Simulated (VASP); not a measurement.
# GaN: G0W0 on PBE, by spin-orbit coupling

GaN, F-43m (no. 216), 2 atoms in the cell.

| Spin-orbit coupling | Quasiparticle gap on the mesh (eV) | Gap of the starting point on the mesh (eV) | Quasiparticle gap at the zone centre (eV) | Starting gap at the zone centre (eV) | Correction of the gap between the band edges on the mesh (eV) | Time (s) |
|---|---|---|---|---|---|---|
| no | 2.55 | 1.66 | 2.55 | 1.66 | 0.89 | 12 |
| yes | 2.55 | 1.66 | 2.55 | 1.66 | 0.89 | 42 |

Limits: the gaps are those between levels on the mesh, so a band edge that lies off it isn't seen; an odd mesh misses the points of the zone boundary, where band edges often lie.

## Input of the first row

INCAR.step1:
```
SYSTEM = GaN
  PREC = Accurate
  ENCUT = 500
  ISMEAR = 0
  SIGMA = 0.05
  LASPH = .TRUE.
  LREAL = .FALSE.
  GGA = PE
  ALGO = Normal
  EDIFF = 1E-8
  NELM = 150
  LWAVE = .TRUE.
  LCHARG = .FALSE.
  KPAR = 4
```

INCAR.step2, as INCAR.step1 but for:
```
- ALGO = Normal
- NELM = 150
+ ALGO = Exact
+ NELM = 1
+ ISTART = 1
+ NBANDS = 68
+ LOPTICS = .TRUE.
```

INCAR.step3:
```
SYSTEM = GaN
  PREC = Accurate
  ENCUT = 500
  ISMEAR = 0
  SIGMA = 0.05
  LASPH = .TRUE.
  LREAL = .FALSE.
  GGA = PE
  ALGO = EVGW0
  NBANDS = 68
  NBANDSGW = 13
  ENCUTGW = 130
  NOMEGA = 96
  PRECFOCK = Fast
  ISTART = 1
  LWAVE = .FALSE.
  LCHARG = .FALSE.
  NELMGW = 1
  OMEGAMAX = 20
  KPAR = 4
```

KPOINTS:
```
k-points
0
Gamma
  3 3 3
```

POSCAR:
```
GaN
1.0
    0.0000000000      2.2535006075      2.2535006075
    2.2535006075      0.0000000000      2.2535006075
    2.2535006075      2.2535006075      0.0000000000
Ga N
1 1
Direct
    0.0000000000      0.0000000000      0.0000000000
    0.2500000000      0.2500000000      0.2500000000
```

Commands (each step's output is kept before the next begins):
```
cat potpaw_PBE.64/Ga_d_GW/POTCAR potpaw_PBE.64/N_GW/POTCAR > POTCAR
cp INCAR.step1 INCAR
mpirun -np 4 vasp_std > vasp.out
cp INCAR.step2 INCAR
mpirun -np 4 vasp_std > vasp.out
cp INCAR.step3 INCAR
mpirun -np 4 vasp_std > vasp.out
```

Changes of the last row against the first:
```
(step 1)
+ LSORBIT = True
+ GGA_COMPAT = False
+ MAGMOM = 0 0 0 0 0 0
(step 2)
- NBANDS = 68
+ LSORBIT = True
+ GGA_COMPAT = False
+ MAGMOM = 0 0 0 0 0 0
+ NBANDS = 140
(step 3)
- NBANDS = 68
- NBANDSGW = 13
+ LSORBIT = True
+ GGA_COMPAT = False
+ MAGMOM = 0 0 0 0 0 0
+ NBANDS = 140
+ NBANDSGW = 26
- mpirun -np 4 vasp_std > vasp.out
+ mpirun -np 4 vasp_ncl > vasp.out
```

VASP 6.6.1 took 12 s on 4 cores (Intel Xeon 6975P-C (Granite Rapids)), a shared host.
